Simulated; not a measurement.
Below is a relaxed structure of TiW₃C₄. The cell was found from a structure generator's guess, not taken from experiment.

Level of theory: DFT PBE, scalar-relativistic, plane waves, PAW. Cutoff 420 eV, Γ-centred mesh, Gaussian smearing, no spin polarisation.

```cif
data_structure
_symmetry_space_group_name_H-M 'P 1'
_symmetry_Int_Tables_number 1
_cell_length_a 5.3371
_cell_length_b 5.3371
_cell_length_c 5.3371
_cell_angle_alpha 131.780
_cell_angle_beta 131.780
_cell_angle_gamma 70.577
_cell_volume 82.83
loop_
_atom_site_label
_atom_site_type_symbol
_atom_site_fract_x
_atom_site_fract_y
_atom_site_fract_z
_atom_site_occupancy
Ti1 Ti 0.00000 0.00000 0.00000 1
W1 W 0.25000 0.75000 0.50000 1
W2 W 0.75000 0.25000 0.50000 1
W3 W 0.50000 0.50000 0.00000 1
C1 C 0.00000 0.50000 0.50000 1
C2 C 0.75310 0.75310 0.00000 1
C3 C 0.50000 0.00000 0.50000 1
C4 C 0.24690 0.24690 0.00000 1
```

Formation energies are uncorrected and refer to the elements' standard structures at the same level.

(1) What space group does it have?

(2) How far does it lie from the elements in energy?

(3) Is it a metal?

Results:

(1) I4/mmm (No. 139), with Ti and W ordered on rock salt sites. Conventional cell: a = 4.360 Å, c = 8.713 Å. Ti is surrounded by 6 C at 2.15–2.18 Å and 12 W at 3.08 Å; W on a site of symmetry -4m2 is surrounded by 6 C at 2.18 Å, 4 Ti at 3.08 Å and 8 W at 3.08 Å; W on a site of symmetry 4/mmm is surrounded by 6 C at 2.18–2.21 Å, 8 W at 3.08 Å and 4 Ti at 3.08 Å; C on a site of symmetry mmm has 4 W at 2.18 Å and 2 Ti at 2.18 Å; 1 more site not described.

(2) −0.09 eV/atom.

(3) Yes, bands cross the Fermi level on the 12×12×12 mesh.

The last run used a 12×12×12 mesh for its 8-atom cell and Gaussian smearing of 0.10 eV. Spin–orbit coupling, which can matter for W, is left out. The reference form of C is held partly by dispersion forces, which this level lacks. A structure relaxed within its symmetry needn't be a true minimum. Another cell of TiW3C4 relaxed alike but with spin, in P-6m2, lies 60 meV/atom lower, so this cell isn't the stable form at this level.

Wall time of the runs with 8 atoms in the input, where recorded: PBE single point (2 runs), 6.6 to 25 s each; PBE cell relaxation (3 runs), 52 s to 6 min each. They ran on one thread of Arm Neoverse V2. Launch command: `dft run input.yaml --threads 1 --pin off --max-ram 2560MiB --backend cpu --events-out ev --progress --plain --runs-dir out`. This isn't a like-for-like benchmark. The hosts were shared with other jobs. The program was a development build.
